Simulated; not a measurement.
**Stability checks on a candidate for CdO**

It was reached by relaxing an invented guess, and it needn't be the stable form of this composition.

Theory: DFT PBE, scalar-relativistic, plane waves, PAW. The final run on the 8-atom cell used 420 eV, a Γ-centred 8×8×8 mesh, 0.02 eV smearing and no spin polarisation.

```cif
data_structure
_symmetry_space_group_name_H-M 'P 1'
_symmetry_Int_Tables_number 1
_cell_length_a 6.0250
_cell_length_b 6.0250
_cell_length_c 6.0250
_cell_angle_alpha 109.471
_cell_angle_beta 109.471
_cell_angle_gamma 109.471
_cell_volume 168.36
loop_
_atom_site_label
_atom_site_type_symbol
_atom_site_fract_x
_atom_site_fract_y
_atom_site_fract_z
_atom_site_occupancy
Cd1 Cd 0.33550 0.33550 0.33550 1
Cd2 Cd 0.00000 0.00000 0.66450 1
Cd3 Cd 0.00000 0.66450 0.00000 1
Cd4 Cd 0.66450 0.00000 0.00000 1
O1 O 0.68483 0.68483 0.68483 1
O2 O 0.00000 0.00000 0.31517 1
O3 O 0.00000 0.31517 0.00000 1
O4 O 0.31517 0.00000 0.00000 1
```

Formation energies are uncorrected and refer to the elements' standard structures at the same level (O₂ as a molecule).

Q: These tests were run: energy against the elements; phonons on a 2×2×2 q mesh. What do they show?

A:

```json
{"test": "energy against the elements", "result": "−0.922 eV/atom"}
{"test": "phonons on a 2×2×2 q mesh", "result": "no imaginary mode on the mesh"}
```

It fails none of these tests. Whether a mixture of other phases lies lower isn't tested here.

The run for the phonons used an 8×8×8 k mesh.

Wall-clock times, where recorded: PBE single point (8 atoms), 1.6 s; PBE cell relaxation (8 atoms), 12 s; PBE phonon run, 16 min. They ran on 4 threads of Arm Neoverse V2. Launch command: `dft run input.yaml --threads 4 --pin off --max-ram 8192MiB --backend cpu --events-out ev --progress --plain --runs-dir out`. The times give a sense of scale, and aren't a controlled comparison. The hosts were shared, and the program was a development build.
